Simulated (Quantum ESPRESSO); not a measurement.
# SrO (Fm-3m): modes at Γ and the response to a field, part 2 of 4

Aim: the zone-centre modes of SrO (Fm-3m).

Quantum ESPRESSO 7.5; DFT LDA, scalar-relativistic, plane waves, GBRV ultrasoft pseudopotentials.

So far. Step 2 (A probe with smearing): A gap of 3.2 eV opens on this mesh, so the crystal is taken as an insulator; the start stands at -3.8 GPa. Step 4 (Ground state): The cell stands at -0.099 GPa, close enough for phonons.

The database entry behind the starting cell differs from later determinations by our own check (about 0.5 % short), so it need not match the best structure at ambient conditions.

## Step 5: Linear response at Γ

At q = 0 one unit cell holds all displacements; symmetry groups them into irreducible representations that are solved one by one. The response to a field gives ε∞ and the Born charges, which polar modes need.

ph.in

```
phonons
&INPUTPH
  prefix = 'x'
  outdir = './tmp'
  fildyn = 'g.dyn'
  tr2_ph = 1.0d-18
  epsil  = .true.
/
0.000000000000 0.000000000000 0.000000000000
```

Run with:

```sh
OMP_NUM_THREADS=1 mpirun -n 4 ph.x -nk 4 -in ph.in > ph.out
```

Output:

```text
[banners, grids, parts of the stress and lines that vanish by symmetry left out]
[banner, memory and clock lines left out]
Program PHONON v.7.5

     ./tmp/x.save/

     IMPORTANT: XC functional enforced from input :
     Exchange-correlation= PZ
                           (   1   1   0   0   0   0   0)
     Any further DFT definition will be discarded
     Please, verify this is what you really want

     G-vector sticks info

     Check: negative core charge=   -0.000001

     negative rho (up, down):  6.491E-02 0.000E+00
     Reading collected, re-writing distributed wavefunctions in ./tmp/

     Number and degeneracy of irreps per q-point
       N         xq(1)         xq(2)         xq(3)   N irreps
       1   0.000000000   0.000000000   0.000000000       2
        3   3

     Calculation of q =    0.0000000   0.0000000   0.0000000

     phonons

     bravais-lattice index     =            2
     lattice parameter (alat)  =       9.5748  a.u.
     unit-cell volume          =     219.4445 (a.u.)^3
     number of atoms/cell      =            2
     number of atomic types    =            2
     kinetic-energy cut-off    =      55.0000  Ry
     charge density cut-off    =     440.0000  Ry
     convergence threshold     =      1.0E-18
     beta                      =       0.7000
     number of iterations used =            4
     Exchange-correlation= PZ
                           (   1   1   0   0   0   0   0)

     celldm(1)=    9.57477  celldm(2)=    0.00000  celldm(3)=    0.00000
     celldm(4)=    0.00000  celldm(5)=    0.00000  celldm(6)=    0.00000

     crystal axes: (cart. coord. in units of alat)
               a(1) = ( -0.5000  0.0000  0.5000 )
               a(2) = (  0.0000  0.5000  0.5000 )
               a(3) = ( -0.5000  0.5000  0.0000 )

     reciprocal axes: (cart. coord. in units 2 pi/alat)
               b(1) = ( -1.0000 -1.0000  1.0000 )
               b(2) = (  1.0000  1.0000  1.0000 )
               b(3) = ( -1.0000  1.0000 -1.0000 )

     Atoms inside the unit cell:

     Cartesian axes

     site n.  atom      mass           positions (alat units)
        1  Sr     87.6200   tau(    1) = (   -0.50000    0.50000    0.50000  )
        2  O      15.9990   tau(    2) = (    0.00000    0.00000    0.00000  )

     Computing dynamical matrix for
                    q = (   0.0000000   0.0000000   0.0000000 )

     49 Sym.Ops. (with q -> -q+G )

     G cutoff = 1021.7611  (  34327 G-vectors)     FFT grid: ( 45, 45, 45)
     G cutoff =  510.8806  (  12039 G-vectors)  smooth grid: ( 32, 32, 32)
     number of k points=    29
                       cart. coord. in units 2pi/alat
        k(    1) = (   0.0000000   0.0000000   0.0000000), wk =   0.0039062
        k(    2) = (  -0.1250000   0.1250000  -0.1250000), wk =   0.0312500
        k(    3) = (  -0.2500000   0.2500000  -0.2500000), wk =   0.0312500
        [... further k-points left out ...]

     PseudoPot. # 1 for Sr read from file:
     ./pseudo/Sr.upf
     Pseudo is Ultrasoft + core correction, Zval = 10.0
     Using radial grid of  883 points,  6 beta functions with:
                l(1) =   0
                l(2) =   0
                l(3) =   1
                l(4) =   1
                l(5) =   2
                l(6) =   2
     Q(r) pseudized with  6 coefficients,  rinner =    1.400   1.400   1.400
                                                       1.400   1.400

     PseudoPot. # 2 for O  read from file:
     ./pseudo/O.upf
     Pseudo is Ultrasoft + core correction, Zval =  6.0
     Using radial grid of  737 points,  5 beta functions with:
                l(1) =   0
                l(2) =   0
                l(3) =   1
                l(4) =   1
                l(5) =   2
     Q(r) pseudized with  8 coefficients,  rinner =    0.900   0.900   0.900
                                                       0.900   0.900

     Mode symmetry, O_h (m-3m)  point group:

     Electric field:
     Dielectric constant
     Born effective charges as d Force / d E

     Atomic displacements:
     There are    2 irreducible representations

     Representation     1      3 modes -  To be done

     Representation     2      3 modes -  To be done

     Alpha used in Ewald sum =   2.8000

     negative rho (up, down):  6.491E-02 0.000E+00

     Electric Fields Calculation

      iter #   1   av.it.:   5.8
      thresh= 1.000E-02 alpha_mix =  0.700 |ddv_scf|^2 =  1.630E-08

      iter #   2   av.it.:  11.8
      thresh= 1.277E-05 alpha_mix =  0.700 |ddv_scf|^2 =  6.469E-10

      iter #   3   av.it.:  11.7
      thresh= 2.543E-06 alpha_mix =  0.700 |ddv_scf|^2 =  1.909E-11

      iter #   4   av.it.:  11.8
      thresh= 4.370E-07 alpha_mix =  0.700 |ddv_scf|^2 =  7.106E-13

      iter #   5   av.it.:  11.4
      thresh= 8.430E-08 alpha_mix =  0.700 |ddv_scf|^2 =  1.408E-14

      iter #   6   av.it.:  11.6
      thresh= 1.187E-08 alpha_mix =  0.700 |ddv_scf|^2 =  3.295E-17

      iter #   7   av.it.:  11.8
      thresh= 5.740E-10 alpha_mix =  0.700 |ddv_scf|^2 =  1.632E-18

      iter #   8   av.it.:  12.0
      thresh= 1.278E-10 alpha_mix =  0.700 |ddv_scf|^2 =  1.730E-21

     End of electric fields calculation

          Dielectric constant in cartesian axis

          (       3.872546569       0.000000000       0.000000000 )
          (       0.000000000       3.872546569       0.000000000 )
          (       0.000000000       0.000000000       3.872546569 )

          Effective charges (d Force / dE) in cartesian axis without acoustic sum rule applied (asr)

           atom    1  Sr    Mean Z*:        2.47276
      Ex  (        2.47276       -0.00000        0.00000 )
      Ey  (       -0.00000        2.47276       -0.00000 )
      Ez  (        0.00000       -0.00000        2.47276 )
           atom    2  O     Mean Z*:       -2.47268
      Ex  (       -2.47268        0.00000        0.00000 )
      Ey  (        0.00000       -2.47268       -0.00000 )
      Ez  (        0.00000       -0.00000       -2.47268 )

          Effective charges Sum: Mean:        0.00008
              0.00008        0.00000        0.00000
             -0.00000        0.00008       -0.00000
              0.00000       -0.00000        0.00008

          Effective charges (d Force / dE) in cartesian axis with asr applied:
           atom    1  Sr    Mean Z*:        2.47272
      E*x (        2.47272       -0.00000        0.00000 )
      E*y (       -0.00000        2.47272        0.00000 )
      E*z (       -0.00000        0.00000        2.47272 )
           atom    2  O     Mean Z*:       -2.47272
      E*x (       -2.47272        0.00000        0.00000 )
      E*y (        0.00000       -2.47272        0.00000 )
      E*z (        0.00000       -0.00000       -2.47272 )

     Representation #   1 modes #   1   2   3

     Self-consistent Calculation

      iter #   1   av.it.:   6.2
      thresh= 1.000E-02 alpha_mix =  0.700 |ddv_scf|^2 =  5.060E-07

      iter #   2   av.it.:  11.9
      thresh= 7.113E-05 alpha_mix =  0.700 |ddv_scf|^2 =  1.021E-08

      iter #   3   av.it.:  12.2
      thresh= 1.010E-05 alpha_mix =  0.700 |ddv_scf|^2 =  1.181E-10

      iter #   4   av.it.:  12.1
      thresh= 1.087E-06 alpha_mix =  0.700 |ddv_scf|^2 =  4.626E-13

      iter #   5   av.it.:  12.2
      thresh= 6.801E-08 alpha_mix =  0.700 |ddv_scf|^2 =  1.344E-15

      iter #   6   av.it.:  12.3
      thresh= 3.665E-09 alpha_mix =  0.700 |ddv_scf|^2 =  2.902E-17

      iter #   7   av.it.:  12.5
      thresh= 5.387E-10 alpha_mix =  0.700 |ddv_scf|^2 =  1.312E-19

     End of self-consistent calculation

     Convergence has been achieved

     Representation #   2 modes #   4   5   6

     Self-consistent Calculation

      iter #   1   av.it.:   7.0
      thresh= 1.000E-02 alpha_mix =  0.700 |ddv_scf|^2 =  3.746E-07

      iter #   2   av.it.:  12.1
      thresh= 6.121E-05 alpha_mix =  0.700 |ddv_scf|^2 =  2.102E-08

      iter #   3   av.it.:  12.1
      thresh= 1.450E-05 alpha_mix =  0.700 |ddv_scf|^2 =  3.390E-10

      iter #   4   av.it.:  12.1
      thresh= 1.841E-06 alpha_mix =  0.700 |ddv_scf|^2 =  7.829E-13

      iter #   5   av.it.:  12.0
      thresh= 8.848E-08 alpha_mix =  0.700 |ddv_scf|^2 =  2.357E-14

      iter #   6   av.it.:  12.0
      thresh= 1.535E-08 alpha_mix =  0.700 |ddv_scf|^2 =  1.049E-16

      iter #   7   av.it.:  12.4
      thresh= 1.024E-09 alpha_mix =  0.700 |ddv_scf|^2 =  2.696E-18

      iter #   8   av.it.:  12.5
      thresh= 1.642E-10 alpha_mix =  0.700 |ddv_scf|^2 =  2.143E-20

     End of self-consistent calculation

     Convergence has been achieved

     Number of q in the star =    1
     List of q in the star:
          1   0.000000000   0.000000000   0.000000000

          Dielectric constant in cartesian axis

          (       3.872546569       0.000000000       0.000000000 )
          (       0.000000000       3.872546569       0.000000000 )
          (       0.000000000       0.000000000       3.872546569 )

          Effective charges (d Force / dE) in cartesian axis without acoustic sum rule applied (asr)

           atom    1  Sr    Mean Z*:        2.47276
      Ex  (        2.47276       -0.00000        0.00000 )
      Ey  (       -0.00000        2.47276       -0.00000 )
      Ez  (        0.00000       -0.00000        2.47276 )
           atom    2  O     Mean Z*:       -2.47268
      Ex  (       -2.47268        0.00000        0.00000 )
      Ey  (        0.00000       -2.47268       -0.00000 )
      Ez  (        0.00000       -0.00000       -2.47268 )

          Effective charges Sum: Mean:        0.00008
              0.00008        0.00000        0.00000
             -0.00000        0.00008       -0.00000
              0.00000       -0.00000        0.00008

          Effective charges (d Force / dE) in cartesian axis with asr applied:
           atom    1  Sr    Mean Z*:        2.47272
      E*x (        2.47272       -0.00000        0.00000 )
      E*y (       -0.00000        2.47272        0.00000 )
      E*z (       -0.00000        0.00000        2.47272 )
           atom    2  O     Mean Z*:       -2.47272
      E*x (       -2.47272        0.00000        0.00000 )
      E*y (        0.00000       -2.47272        0.00000 )
      E*z (        0.00000       -0.00000       -2.47272 )

     Diagonalizing the dynamical matrix

     q = (    0.000000000   0.000000000   0.000000000 )

 **************************************************************************
     freq (    1) =      -0.289075 [THz] =      -9.642493 [cm-1]
     freq (    2) =      -0.289075 [THz] =      -9.642493 [cm-1]
     freq (    3) =      -0.289075 [THz] =      -9.642493 [cm-1]
     freq (    4) =       6.490403 [THz] =     216.496557 [cm-1]
     freq (    5) =       6.490403 [THz] =     216.496557 [cm-1]
     freq (    6) =       6.490403 [THz] =     216.496557 [cm-1]
 **************************************************************************

     Mode symmetry, O_h (m-3m)  point group:

     freq (   1-   3) =         -9.6  [cm-1]   --> T_1u G_15  G_4- I
     freq (   4-   6) =        216.5  [cm-1]   --> T_1u G_15  G_4- I
```

Run time: 79 s. Hardware: 4 MPI ranks of Intel Xeon Platinum 8488C (Sapphire Rapids), shared host.

This step gave:

```yaml
miss_of_the_charge_sum_rule: 8.00e-5 e
largest_acoustic_frequency_at_the_zone_centre_before_the_sum_rule: -9.64 cm⁻¹
highest_optical_zone_centre_mode_no_lo_to_term: 216.5 cm⁻¹
lowest_optical_zone_centre_mode: 216.5 cm⁻¹
mean_high_frequency_dielectric_constant: 3.873
largest_born_charge_in_size_third_of_the_trace: 2.473 e
```

Born charge (rows field, columns displacement), before the sum rule (e), principal values of the symmetric part by kind of site:

```
atom  atoms with these values    low  middle   high   mean
 Sr1                        1   2.47    2.47   2.47   2.47
  O2                        1  -2.47   -2.47  -2.47  -2.47
```

In full for Sr1:

```
2.47 0.00 0.00
0.00 2.47 0.00
0.00 0.00 2.47
```

High-frequency dielectric tensor:

```
3.87 0.00 0.00
0.00 3.87 0.00
0.00 0.00 3.87
```

The acoustic modes at Γ come out as far as 9.6 cm⁻¹ from zero, where they should vanish, a small numerical error; the Born charges miss their sum rule by 8.0e-5 e, which is good.

## Step 6: Zone-centre analysis

A rigid shift of the crystal must cost nothing, but grids and finite bases break this; the acoustic sum rule is imposed before the matrix is diagonalised again. With Born charges the intensities follow, and the static dielectric tensor.

dynmat.in

```
&INPUT
  fildyn = 'g.dyn'
  asr    = 'simple'
  fileig = 'dynmat.eig'
  lperm  = .true.
/
```

Run with:

```sh
dynmat.x -in dynmat.in > dynmat.out
```

Output:

```text
[banner, memory and clock lines left out]
Program DYNMAT v.7.5

     Reading Dynamical Matrix from file g.dyn
     ...Force constants read
     ...epsilon and Z* read
     A direction for q was not specified:TO-LO splitting will be absent

     Polarizability (A^3 units)
     multiply by 0.510852 for Clausius-Mossotti correction
         7.433362    0.000000    0.000000
         0.000000    7.433362    0.000000
         0.000000    0.000000    7.433362

     IR activities are in (D/A)^2/amu units

# mode   [cm-1]    [THz]      IR
    1      0.00    0.0000    0.0000
    2      0.00    0.0000    0.0000
    3      0.00    0.0000    0.0000
    4    217.01    6.5059   10.4271
    5    217.01    6.5059   10.4271
    6    217.01    6.5059   10.4271

Electronic dielectric permittivity tensor (relative, adimensional)
         3.872547    0.000000    0.000000
         0.000000    3.872547    0.000000
         0.000000    0.000000    3.872547

 ... with zone-center polar mode contributions
        18.394123    0.000000    0.000000
         0.000000   18.394123    0.000000
         0.000000    0.000000   18.394123
```

Wall time 1.6 s (1 thread).

Read from the output:

```
highest optical zone-centre mode (no LO-TO term) : 217.0 cm⁻¹
lowest optical zone-centre mode                  : 217.0 cm⁻¹
mean static dielectric constant                  : 18.39
```

Unit eigenvectors of the mass-weighted matrix after the sum rule; no LO-TO term. Modes at Γ, with each element's share of the kinetic energy:

```
mode  frequency (cm⁻¹)  symmetry  Sr %  O %
   1               0.0  acoustic    85   15
   2               0.0  acoustic    85   15
   3               0.0  acoustic    85   15
   4             217.0       T1u    15   85
   5             217.0       T1u    15   85
   6             217.0       T1u    15   85
```

Displacements in mode 5 (217.0 cm⁻¹), the largest set to 1:
```
Sr1  0.00  0.00 -0.18
O2   0.00  0.00  1.00
```

Degenerate modes summed, no LO-TO term. Lines of the infrared spectrum (strongest = 100):

```
position (cm⁻¹)  lines merged  label  IR intensity, relative
            217             3    T1u                     100
```

Static dielectric tensor (ions relaxed, fixed cell):

```
18.39  0.00  0.00
 0.00 18.39  0.00
 0.00  0.00 18.39
```

The rule also moves an optical mode by 0.5 cm⁻¹.

## Step 7: Modes along a direction of q (1 0 0)

A longitudinal polar mode sets up a macroscopic field that stiffens it; the term hangs on the direction from which q goes to zero.

dynmat.in

```
&INPUT
  fildyn = 'g.dyn'
  asr    = 'simple'
  fileig = 'dynmat.eig'
  q(1)   = 1.0
  q(2)   = 0.0
  q(3)   = 0.0
/
```

Run with:

```sh
dynmat.x -in dynmat.in > dynmat.out
```

Output:

```text
[banner, memory and clock lines left out]
Program DYNMAT v.7.5

     Reading Dynamical Matrix from file g.dyn
     ...Force constants read
     ...epsilon and Z* read

     Polarizability (A^3 units)
     multiply by 0.510852 for Clausius-Mossotti correction
         7.433362    0.000000    0.000000
         0.000000    7.433362    0.000000
         0.000000    0.000000    7.433362

     IR activities are in (D/A)^2/amu units

# mode   [cm-1]    [THz]      IR
    1      0.00    0.0000    0.0000
    2      0.00    0.0000    0.0000
    3      0.00    0.0000    0.0000
    4    217.01    6.5059   10.4271
    5    217.01    6.5059   10.4271
    6    472.96   14.1791   10.4271
```

Elapsed: 1.3 s, on 1 thread.

This step gave:

```yaml
highest_mode_moved_by_the_lo_to_term: 473.0 cm⁻¹
```

Zone-centre frequencies as printed; negative means imaginary. Modes:

```
mode  frequency (cm⁻¹)
   1                 0
   2                 0
   3                 0
   4               217
   5               217
   6               473
```

The field moves one mode, from 217 to 473 cm⁻¹; the others stay.

## Step 8: Ground state, volume × 0.94

Bonds stiffen under compression, so frequencies follow the volume; the atoms are not relaxed anew.

scf.in

```
&CONTROL
  calculation = 'scf'
  prefix      = 'x'
  outdir      = './tmp'
  pseudo_dir  = './pseudo'
  tprnfor     = .true.
  tstress     = .true.
/
&SYSTEM
  ibrav       = 2
  celldm(1)   = 9.37930883
  nat         = 2
  ntyp        = 2
  ecutwfc     = 55.0
  ecutrho     = 440.0
  occupations = 'fixed'
  nbnd        = 10
/
&ELECTRONS
  conv_thr         = 1.0d-12
  mixing_beta      = 0.7
  electron_maxstep = 100
/
ATOMIC_SPECIES
 Sr     87.6200  Sr.upf
 O      15.9990  O.upf
ATOMIC_POSITIONS crystal
 Sr     0.500000000   0.500000000   0.500000000
 O      0.000000000   0.000000000   0.000000000
K_POINTS automatic
 8 8 8 0 0 0
```

Run with:

```sh
OMP_NUM_THREADS=1 mpirun -n 4 pw.x -nk 4 -in scf.in > scf.out
```

Output:

```text
[banners, grids, parts of the stress and lines that vanish by symmetry left out]
[banner, memory and clock lines left out]
Program PWSCF v.7.5

[...]
kinetic-energy cutoff     =      55.0000  Ry
     charge density cutoff     =     440.0000  Ry
     scf convergence threshold =      1.0E-12
[...]
Exchange-correlation= SLA  PZ   NOGX NOGC
                           (   1   1   0   0   0   0   0)
[...]
48 Sym. Ops., with inversion, found
[...]
number of k points=    29
[...]
End of self-consistent calculation
[...]
highest occupied, lowest unoccupied level (ev):     8.9022   11.9485
!    total energy              =    -102.77242558 Ry
[...]
convergence has been achieved in  20 iterations
[...]
atom    1 type  1   force =     0.00000000    0.00000000    0.00000000
     atom    2 type  2   force =     0.00000000    0.00000000    0.00000000
     Total force =     0.000000     Total SCF correction =     0.000000
[...]
total   stress  (Ry/bohr**3)                   (kbar)     P=       73.39
[...]
XML data file, charge density, pseudopotentials, collected wavefunctions
```

Elapsed: 11 s, on 4 MPI ranks.

Read from the output:

* volume per atom: 15.28 Å³
* pressure: 7.339 GPa
* gap on the k-mesh: 3.046 eV

(Continued in part 3 of 4.)

[Host names and launcher messages were left out of these logs when they were recorded.]

[Logs are printed without paths, hosts, clocks, repeated set-up lines and the standing remarks that a program may print on its own settings, such as how far it seeks lower states.]

[Hosts, paths, dates, database ids (printed as entryN), source tags and the programs' standing remarks are cut or masked in the printed files.]
